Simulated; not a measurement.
Gap and volume across the rocksalt alloy of KCl and RbCl

Calculated with an electronic-structure code (density functional theory, PAW, plane waves); no spin–orbit coupling unless a column names it. Quasirandom supercells of 64 atoms; x is the share of RbCl. The table shows one arrangement for each x. Volume and atoms (shape held) relaxed with PBEsol at the single k point (¼, ¼, ¼) without its symmetry partners; gaps are single points at Γ of the supercell, onto which other points of the small cell's zone fold.

| x | volume per atom (Å³) | HSE06 gap (eV) |
| --- | --- | --- |
| 0.062 | 30.72 | 6.57 |
| 0.375 | 32.16 | 6.47 |
| 0.625 | 33.28 | 6.42 |
| 0.938 | 34.76 | 6.36 |

**Question.** Estimate the HSE06 gap and the volume of a cell at x = 0.812.

**Answer.** A line between the neighbours at x = 0.625 and 0.938 gives 6.38 eV. A straight line through the volumes, 30.43 + 4.60·x, gives 34.17 Å³. The run gave 6.38 eV and 34.18 Å³ per atom.

Replacing K with Rb expands the lattice and narrows the gap at every step. The volume is almost linear in composition, as expected when two closed-shell cations of equal charge but different size share the same chloride framework. The gap falls somewhat faster at the K-rich end, suggesting weak bowing, and the cell at x = 0.812 fits both interpolations closely.

The valence band edge is essentially Cl 3p, while the conduction band edge is a diffuse s-like state. The narrowing therefore probably reflects the longer ion spacing, which weakens the Madelung potential separating filled anion states from empty ones. A direct contribution from the different cation s levels can't be separated from this effect.

All the gaps lie well below those measured for these chlorides. The likely cause is that HSE06 includes too little exact exchange, especially at long range, for such weakly screening ionic insulators. The relative shift with composition should be more reliable than the absolute values. Smooth interpolation doesn't establish miscibility, which would require mixing free energies.

Time and hardware: 14 timed runs behind this (inputs of 64 atoms) took 6.5 to 38 s of wall time each (median 8 s), on one NVIDIA GB300 or H100 GPU, with 4 to 8 threads of AMD EPYC 7R13 or Arm Neoverse V2. Launch command of the longest: `dft run in.yaml --threads 4 --pin off --max-ram 42750MiB --runs-dir r --events-out ev --progress --plain --backend cuda --devices 0, --max-vram 37GiB`. The hosts were shared, so the times are rough. The program was a development build.
